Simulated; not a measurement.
Computed with DFT PBE, scalar-relativistic, plane waves, PAW. All cells share a 420 eV cutoff and Γ-centred k meshes spaced about 0.3 Å⁻¹ or finer (0.25 for metals, 2π included). Collinear spin in cells that started with moments and kept them past the coarse steps, no spin elsewhere.

Temperature and zero-point effects are left out. All come from trial cells, and lower structures may exist.

Task: Order these relaxed structures of NbSnSe4 by energy, lowest first, with the energy over the lowest of them.
A.

```xyz
6
Lattice="3.6674 0.0000 0.0000 -1.8337 3.1761 0.0000 0.0000 0.0000 14.4368" Properties=species:S:1:pos:R:3 pbc="T T T"
Nb    0.0000    2.1174    0.0422
Sn    0.0000    0.0000    7.1762
Se    1.8337    1.0587    8.8368
Se    0.0000    2.1174    5.5155
Se    0.0000    0.0000   12.8585
Se    0.0000    0.0000    1.6628
```

B.

```xyz
6
Lattice="-3.2888 3.3724 5.5857 3.2888 -3.3724 5.5857 3.2888 3.3724 -5.5857" Properties=species:S:1:pos:R:3 pbc="T T T"
Nb    0.0000    3.3724    0.0000
Sn    0.0000    0.0000    0.0000
Se    1.3552    1.8537    1.3467
Se    1.9336    1.5187    6.9325
Se    1.3552    4.8910   -1.3467
Se    1.9336   -1.5187    4.2390
```

Result: A (0 meV/atom), B (92 meV/atom). Forms: A P3m1, moments up to 0.5 μB; B I222, no spin. Counting Se atoms around Nb and Sn (those within 1.25 times the shortest such distance or 1.15 times the sum of covalent radii, 1.27 where that leaves under three): A has Nb 6, Sn 6; B has Nb 4, Sn 4.

Weakly bound directions are ill-defined at this level, which has no dispersion term (P3m1, I222), and this can change margins and order among such cells. In I222 an odd number of electrons in the primitive cell allows no gap without spin; a larger cell or a magnetic state could open one. Another magnetic order may lie lower. Cells relaxed within their symmetry can be saddle points. Some candidate types were left out of the draw beforehand, so a known form may be missing.

Timing: 4 of the runs behind this (PBE cell relaxation; inputs of 6 atoms) needed 30 s to 19 min of wall time each, on one thread of Arm Neoverse V1. Launch command: `dft run input.yaml --threads 1 --pin off --max-ram 2560MiB --backend cpu --events-out ev --progress --plain --runs-dir out`. The hosts were shared with other jobs. The program was a development build.
